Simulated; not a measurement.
All numbers below come from DFT PBE, scalar-relativistic, plane waves, PAW. All cells share a 420 eV cutoff and Γ-centred k meshes spaced at most about 0.3 Å⁻¹ (about 0.25 or finer for metals, 2π included). No spin polarisation.

Temperature and zero-point effects are left out.

Two forms of Al4Ga3 were relaxed alike.

A.

```
CELL_PARAMETERS angstrom
-1.44581 1.44581 14.66002
1.44581 -1.44581 14.66002
1.44581 1.44581 -14.66002
ATOMIC_POSITIONS crystal
Al 0.14880 0.14880 0.00000
Al 0.71642 0.71642 0.00000
Al 0.28358 0.28358 0.00000
Al 0.85120 0.85120 0.00000
Ga 0.57772 0.57772 0.00000
Ga 0.42228 0.42228 0.00000
Ga 0.00000 0.00000 0.00000
```

B.

```
CELL_PARAMETERS angstrom
1.45651 0.84092 16.63572
-1.45651 0.84092 16.63572
0.00000 -1.68183 16.63572
ATOMIC_POSITIONS crystal
Al 0.43102 0.43102 0.43102
Al 0.14365 0.14365 0.14365
Al 0.85635 0.85635 0.85635
Al 0.56898 0.56898 0.56898
Ga 0.71698 0.71698 0.71698
Ga 0.00000 0.00000 0.00000
Ga 0.28302 0.28302 0.28302
```

Question: Which is lower in energy, and by how much?

Answer: They are level within the accuracy (3 meV/atom apart, with B the lower in these runs). A has Al and Ga ordered on fcc sites, space group I4/mmm (No. 139), 17.5 Å³/atom and no gap on its mesh; B has Al and Ga ordered on fcc sites, space group R-3m (No. 166), 17.5 Å³/atom and no gap. In A, Al on its first site is surrounded by 8 Al at 2.85–2.89 Å and 4 Ga at 2.92 Å; around Al on its second site lie 12 Al at 2.84–2.89 Å; around Ga on a site of symmetry 4mm lie 8 Ga at 2.89–3.06 Å and 4 Al at 2.92 Å; 1 more site not described. In B, Al on its first site has 9 Al at 2.84–2.91 Å and 3 Ga at 2.90 Å; Al on its second site has 12 Al at 2.84–2.91 Å; Ga on a site of symmetry 3m is surrounded by 3 Al at 2.90 Å and 9 Ga at 2.91–3.02 Å; 1 more site not described. Both come from invented guesses.

The k mesh leaves some 4 meV/atom of noise in the energy of each metallic cell. Cells relaxed within their symmetry can be saddle points.
